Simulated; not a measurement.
Si started on an O site in monoclinic HfO2, 96 atoms, charge 0 (first site at 0.276, 0.629, 0.510 in fractions of the cell)

All numbers come from an electronic-structure code (PAW, plane waves, no spin–orbit coupling) at the single k point (¼, ¼, ¼) without its symmetry partners. The atoms were relaxed with PBEsol in a fixed cell; other functionals are single points on those atoms unless said otherwise. The valence top and gap of the host come from its small cell on a dense mesh, with the band extrema sought between the mesh points, lined up by the mean potential, PBEsol gap 3.97 eV, HSE06 gap 5.67 eV, r²SCAN gap 4.58 eV.

Relaxed structure:

```cif
data_structure
_symmetry_space_group_name_H-M 'P 1'
_symmetry_Int_Tables_number 1
_cell_length_a 10.1921
_cell_length_b 10.3531
_cell_length_c 10.5413
_cell_angle_alpha 90.000
_cell_angle_beta 99.608
_cell_angle_gamma 90.000
_cell_volume 1096.71
loop_
_atom_site_label
_atom_site_type_symbol
_atom_site_fract_x
_atom_site_fract_y
_atom_site_fract_z
_atom_site_occupancy
Hf1 Hf 0.13997 0.01731 0.10807 1
Hf2 Hf 0.13222 0.02931 0.60748 1
Hf3 Hf 0.13679 0.51958 0.10361 1
Hf4 Hf 0.14133 0.53084 0.60433 1
Hf5 Hf 0.64009 0.01742 0.10419 1
Hf6 Hf 0.63847 0.02457 0.60429 1
Hf7 Hf 0.63919 0.51919 0.10260 1
Hf8 Hf 0.63912 0.51351 0.60037 1
Hf9 Hf 0.36466 0.26721 0.13985 1
Hf10 Hf 0.36007 0.27128 0.64533 1
Hf11 Hf 0.36202 0.76824 0.14702 1
Hf12 Hf 0.34118 0.79920 0.65787 1
Hf13 Hf 0.86132 0.26966 0.14503 1
Hf14 Hf 0.86062 0.27517 0.64463 1
Hf15 Hf 0.87049 0.76755 0.14954 1
Hf16 Hf 0.85697 0.77167 0.64641 1
Hf17 Hf 0.34960 0.44991 0.38158 1
Hf18 Hf 0.36031 0.48138 0.89261 1
Hf19 Hf 0.36265 0.96916 0.40176 1
Hf20 Hf 0.35881 0.98214 0.90195 1
Hf21 Hf 0.86747 0.47790 0.39555 1
Hf22 Hf 0.85688 0.47937 0.89554 1
Hf23 Hf 0.86295 0.97504 0.39738 1
Hf24 Hf 0.86155 0.98009 0.89649 1
Hf25 Hf 0.13641 0.22113 0.35337 1
Hf26 Hf 0.13599 0.23149 0.85470 1
Hf27 Hf 0.15256 0.72850 0.36857 1
Hf28 Hf 0.13295 0.72804 0.85859 1
Hf29 Hf 0.64194 0.22360 0.35225 1
Hf30 Hf 0.63624 0.22728 0.85372 1
Hf31 Hf 0.64511 0.73110 0.34856 1
Hf32 Hf 0.63687 0.73425 0.85829 1
O1 O 0.03245 0.16174 0.17217 1
O2 O 0.03363 0.17725 0.67203 1
O3 O 0.03915 0.66435 0.17621 1
O4 O 0.02744 0.66628 0.67586 1
O5 O 0.53702 0.16283 0.16868 1
O6 O 0.53554 0.16868 0.67327 1
O7 O 0.53685 0.66488 0.16908 1
O8 O 0.50161 0.65763 0.64469 1
O9 O 0.46509 0.41601 0.07366 1
O10 O 0.46914 0.40325 0.56503 1
O11 O 0.46473 0.91577 0.07833 1
O12 O 0.46174 0.92909 0.58840 1
O13 O 0.96165 0.41609 0.07734 1
O14 O 0.96303 0.42267 0.57935 1
O15 O 0.96516 0.91705 0.08006 1
O16 O 0.95867 0.92228 0.58544 1
O17 O 0.47356 0.32994 0.31596 1
O18 O 0.46612 0.33568 0.82580 1
O19 O 0.47752 0.83933 0.32035 1
O20 O 0.46283 0.83319 0.83527 1
O21 O 0.96522 0.33043 0.32751 1
O22 O 0.96238 0.33463 0.82985 1
O23 O 0.96994 0.83000 0.33434 1
O24 O 0.95659 0.82808 0.83233 1
O25 O 0.02898 0.08553 0.42483 1
O26 O 0.03602 0.08148 0.92157 1
O27 O 0.04318 0.57876 0.42081 1
O28 O 0.03013 0.58262 0.92394 1
O29 O 0.53434 0.08245 0.42198 1
O30 O 0.53358 0.08264 0.92227 1
O31 O 0.52724 0.59028 0.41787 1
O32 O 0.53557 0.58300 0.91666 1
O33 O 0.21744 0.36556 0.22975 1
O34 O 0.22598 0.38409 0.73809 1
O35 O 0.22725 0.87326 0.24490 1
O36 O 0.20722 0.89129 0.75263 1
O37 O 0.72548 0.37706 0.23794 1
O38 O 0.72239 0.37923 0.73845 1
O39 O 0.72953 0.87574 0.23909 1
O40 O 0.71719 0.87866 0.73942 1
O41 O 0.27453 0.12672 0.01119 1
O42 O 0.27406 0.13134 0.51077 1
O43 O 0.27432 0.62738 0.00896 1
O44 O 0.77533 0.12729 0.00988 1
O45 O 0.77683 0.13149 0.51009 1
O46 O 0.77580 0.62966 0.00974 1
O47 O 0.77235 0.62816 0.50873 1
O48 O 0.27668 0.11436 0.26205 1
O49 O 0.27572 0.12553 0.76213 1
O50 O 0.27690 0.61010 0.25562 1
O51 O 0.27156 0.62880 0.76189 1
O52 O 0.77701 0.11674 0.25983 1
O53 O 0.77689 0.12143 0.76018 1
O54 O 0.77994 0.61833 0.25922 1
O55 O 0.75818 0.62186 0.75583 1
O56 O 0.21883 0.36890 0.48692 1
O57 O 0.22479 0.37053 0.98635 1
O58 O 0.20824 0.88804 0.49867 1
O59 O 0.22280 0.86852 0.99609 1
O60 O 0.72213 0.37298 0.48699 1
O61 O 0.72226 0.37015 0.98788 1
O62 O 0.72205 0.87085 0.48948 1
O63 O 0.72415 0.86934 0.99009 1
Si1 Si 0.39309 0.65513 0.49323 1
```

Chemical potentials μ are those of reference phases of the elements at zero temperature by the same functional (the usual solids, diamond for C, grey Sn, and the molecules H2, N2, O2, F2, Cl2, Br2 and S8).

```csv
functional,E(defect) − E(host) − Σ nμ + q·E_VBM (eV),monopole (eV),alignment (eV),formation energy at E_F = VBM (eV),moment (μB),"wall time, shared host"
PBEsol,11.03,0.00,0.00,11.03,0 (no spin),40 s on NVIDIA GB300 (relaxation)
```

Question: Estimate the formation energy and moment that HSE06 gives on these atoms.

Answer: 12.06 eV at E_F = VBM, moment 0 (no spin). r²SCAN gives 12.21 eV.

HSE06 one-electron levels near the gap (the ten most localised at most), from the host's valence top:

| level (eV) | spin | filling | atoms sharing it | element of the atom with most weight |
| --- | --- | --- | --- | --- |
| -0.28 | both | 2.00 | 35.7 | spread |
| -0.15 | both | 2.00 | 30.0 | spread |
| -0.09 | both | 2.00 | 32.2 | spread |
| -0.01 | both | 2.00 | 32.0 | spread |
| 2.91 | both | 2.00 | 6.6 | Si |
| 4.00 | both | 2.00 | 10.8 | Si |
| 5.79 | both | 0.00 | 27.1 | Hf |
| 5.93 | both | 0.00 | 45.1 | spread |

r²SCAN one-electron levels near the gap (the ten most localised at most), from the host's valence top:

```tsv
level (eV)	spin	filling	atoms sharing it	element of the atom with most weight
-0.27	both	2.00	38.6	spread
-0.20	both	2.00	29.7	spread
-0.10	both	2.00	34.2	spread
-0.04	both	2.00	37.4	spread
2.50	both	2.00	7.0	Si
3.47	both	2.00	11.3	Si
4.69	both	0.00	25.8	Hf
4.84	both	0.00	48.5	spread
```

All elements are taken at their own reference at once; growth conditions shift these energies, within the limits that competing phases set.

One k point and a cell of this size can leave errors of several tenths of an eV in such numbers.
